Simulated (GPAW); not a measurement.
Here is a GPAW 26.7.0 calculation.

The input run.py:

```python
from ase import Atoms
from ase.dft.bandgap import bandgap
from ase.io import write
from ase.units import GPa
from gpaw import GPAW, PW

atoms = Atoms(['Ti', 'Te'],
              cell=[[0.0, 3.31059896, 3.31059896],
                    [3.31059896, 0.0, 3.31059896],
                    [3.31059896, 3.31059896, 0.0]],
              scaled_positions=[[0.0, 0.0, 0.0],
                                [0.25, 0.25, 0.25]],
              pbc=True)
atoms.set_initial_magnetic_moments([-1.04, 0.0])

calc = GPAW(mode=PW(600),
            xc='PBE',
            kpts={'size': (5, 5, 5), 'gamma': True},
            occupations={'name': 'methfessel-paxton', 'order': 0, 'width': 0.05},
            setups={'Ti': ':d,6.0'},
            nbands=19,
            convergence={'density': 1e-05, 'energy': 1e-05},
            maxiter=150,
            txt='gpaw.txt')
atoms.calc = calc
energy = atoms.get_potential_energy()
forces = atoms.get_forces()
stress = atoms.get_stress()
calc.write('gs.gpw')
write('result.traj', atoms)
print(f'Energy: {energy:.6f} eV')
print('Forces (eV/A):')
print(forces.round(4))
print('Stress (GPa):', (stress / GPa).round(3))
print('Moments:', calc.get_magnetic_moments().round(3))
print('Fermi level:', round(calc.get_fermi_level(), 4), 'eV')
print(f'Gap: {bandgap(calc)[0]:.4f} eV, direct: {bandgap(calc, direct=True)[0]:.4f} eV')
```

Potentials or basis: GPAW PAW data sets (gpaw-data 1.2.1), pw.

The run is started by

```sh
$ OMP_NUM_THREADS=1 python run.py
```

Q: What does it give for the site moments?

A: Ti -1.63; Te +0.02 μB.

Q: What does it give for the band gap on the k mesh?

A: 2.88 eV, indirect (least direct gap 3.14 eV).

Caveat: spin-orbit coupling is left out, which moves the levels of the heavy elements; an odd mesh through Γ misses points on the zone boundary, where band edges often lie; the U is typed as a test and isn't derived for this compound. The state reached can hang on the start; a lower one may exist.

Time and hardware: the PBE+U single point behind this (2 atoms in its input) took 21 s on one thread of Arm Neoverse V2. The host was shared with other jobs, which can slow a run.
